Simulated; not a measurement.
Cu₃N

```yaml
crystal:
  lattice:
    - [0.00000, 2.78984, 2.78984]
    - [2.78984, 0.00000, 2.78984]
    - [2.78984, 2.78984, 0.00000]
  atoms:
    - { symbol: N, position: [0.00000, 0.00000, 0.00000] }
    - { symbol: Cu, position: [0.50000, 0.50000, 0.50000] }
    - { symbol: Cu, position: [0.25000, 0.25000, 0.25000] }
    - { symbol: Cu, position: [0.75000, 0.75000, 0.75000] }
```

Atoms are numbered in the order listed.

The cell was built from the D03 type and relaxed in the same program, and has space group Fm-3m; it needn't be a known or the stable phase.

All numbers are computed: DFT, PBE, all-electron LAPW, scalar-relativistic; DFT, PBE, PAW with the program's default frozen-core files, scalar-relativistic.

For LAPW: a Γ-centred 11×11×11 k mesh, Fermi–Dirac smearing of 0.05 eV, basis error target 1 meV/atom, no spin polarisation. PAW takes a cutoff of 420 eV at this cell. The runs share mesh, smearing and spin set-up. Values come from LAPW unless marked.

* Band gap: none at this level of theory (metallic, semimetallic, or a small gap that the functional closes)
* Volume per atom: 10.86 Å³
* Pressure at this cell: 0.1 kbar

**Question.** Give the computed value. Density of states at the Fermi level (0.2 eV bin).

**Answer.** 2.69 states/eV per cell.

**Question.** Give the computed value. Löwdin charges (with 0.37 e of the cell spilling out of the atomic basis, so their sizes and signs hang on that basis).

**Answer.** N1 -1.05, Cu2 0.39, Cu3 0.51 e.

**Question.** Predict this quantity. Bader charges (from the PAW run).

**Answer.** N1 -0.91, Cu2 +0.15, Cu3 +0.38 e.

Cost: of two timed runs behind this (inputs of 4 atoms), the shorter took 26 s of wall time and the longer 40 s, on one thread (processor not recorded). Launch command: `dft run input.yaml --threads 1 --pin off --max-ram 3072MiB --backend cpu --events-out ev --progress --plain --runs-dir out`. The program was a development build.
